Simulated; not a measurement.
# Structures of InTe$_{3}$: which is lowest?

Plane-wave DFT with scalar-relativistic PAW potentials, cutoff 420 eV, Γ-centred meshes chosen by cell and gap, Gaussian smearing with energies taken to zero width. Every cell was relaxed (cell and atoms) in a run of its own, within the symmetry of its start. Functional: PBE.

Relaxed structures (starts from databases or built by putting these elements on another compound's sites):
A. Pm-3m, 4 atoms in the computed cell, a = 4.905 Å; sites (symmetry × multiplicity) In m-3m × 1, Te 4/mm.m × 3; start: built
B. R-3c, 8 atoms in the computed cell, a = 7.534 Å, c = 15.233 Å; sites (symmetry × multiplicity) In -3. × 6, Te .2 × 18; start: built
C. P6_3/m, 8 atoms in the computed cell, a = 8.334 Å, c = 4.214 Å; sites (symmetry × multiplicity) In -6.. × 2, Te m.. × 6; start: built
D. P6_3/mmc, 8 atoms in the computed cell, a = 6.723 Å, c = 6.164 Å; sites (symmetry × multiplicity) In -6m2 × 2, Te mm2 × 6; start: built

Q: Rank them by energy. Could pressure change the order?

A:
| structure | group | E − E(lowest) (meV/atom) | V (Å³/atom) | gap on mesh (eV) |
| --- | --- | --- | --- | --- |
| C | P6_3/m | 0.0 | 31.68 | 0.00 |
| B | R-3c | 39 | 31.20 | 0.00 |
| D | P6_3/mmc | 166 | 30.16 | 0.00 |
| A | Pm-3m | 198 | 29.50 | 0.00 |

C is lowest, 39 meV/atom under B. A is denser by 2.18 Å³/atom, so pressure favours it: ΔE/ΔV, with ΔE in eV and 1 eV/Å³ = 160.2 GPa, gives about 15 GPa for equal enthalpy if both cells were rigid, a rough figure since the two compress differently. Other structures may lie lower than all of these, and vibrations aren't counted.

Spin-orbit coupling is left out, which matters for the bands of heavy elements.

Timing: 4 timed runs behind this (PBE cell relaxation; inputs of 4 to 8 atoms) took 33 s to 4.2 min of wall time each, on one thread of AMD EPYC 9R45 (Zen 5), where recorded. Some hosts were shared, and the program was a development build.
